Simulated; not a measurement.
All numbers below come from DFT PBE, scalar-relativistic, plane waves, PAW. Settings: cutoff 420 eV, Γ-centred meshes spaced at most about 0.3 Å⁻¹, and about 0.25 Å⁻¹ or finer for metals (2π included), Gaussian smearing. No spin polarisation.

These are static total energies at zero pressure.

Two forms of Ge₂Sb₂Se were relaxed alike.

A.

Space group P4/mmm (No. 123). a = 4.113 Å, b = 4.113 Å, c = 8.467 Å, α = 90.00°, β = 90.00°, γ = 90.00°
```csv
atom,site,symmetry,x,y,z
Ge,2h,4mm,0.5000,0.5000,0.2135
Sb,2g,4mm,0.0000,0.0000,0.8336
Se,1d,4/mmm,0.5000,0.5000,0.5000
```

B.

Space group I4/mmm (No. 139). a = 5.462 Å, b = 5.462 Å, c = 8.793 Å, α = 90.00°, β = 90.00°, γ = 90.00°
| atom | site | symmetry | x | y | z |
| --- | --- | --- | --- | --- | --- |
| Ge | 4d | -4m2 | 0.0000 | 0.5000 | 0.2500 |
| Sb | 4e | 4mm | 0.0000 | 0.0000 | 0.3329 |
| Se | 2a | 4/mmm | 0.0000 | 0.0000 | 0.0000 |

Question: Which form is favoured at zero pressure, and by what margin per atom?

Answer: A is lower, by 72 meV/atom. A has space group P4/mmm (No. 123), 28.7 Å³/atom and no gap on its mesh; B has space group I4/mmm (No. 139), 26.2 Å³/atom and no gap. A and B both hold Sb–Sb pairs. The lower one is the more open, so pressure narrows the difference. Even the lower one lies +0.16 eV/atom against the reference forms of the elements (uncorrected), so neither is stable at this level. In A, Ge is surrounded by 1 Se at 2.43 Å and 4 Sb at 2.94 Å; Sb has 1 Sb at 2.82 Å and 4 Ge at 2.94 Å; Se has 2 Ge at 2.43 Å. In B, around Ge lie 4 Sb at 2.83 Å; around Sb lie 4 Ge at 2.83 Å, 1 Se at 2.93 Å and 1 Sb at 2.94 Å; around Se lie 2 Sb at 2.93 Å. Both come from invented guesses. The lowest form computed isn't among them: it has space group P-3m1 (No. 164), 24.8 Å³/atom and lies 66 meV/atom below the best shown.

These runs have no spin–orbit coupling, which can matter for Sb. Cells relaxed within their symmetry can be saddle points. Some candidate types were left out of the draw beforehand, so a known form may be missing.
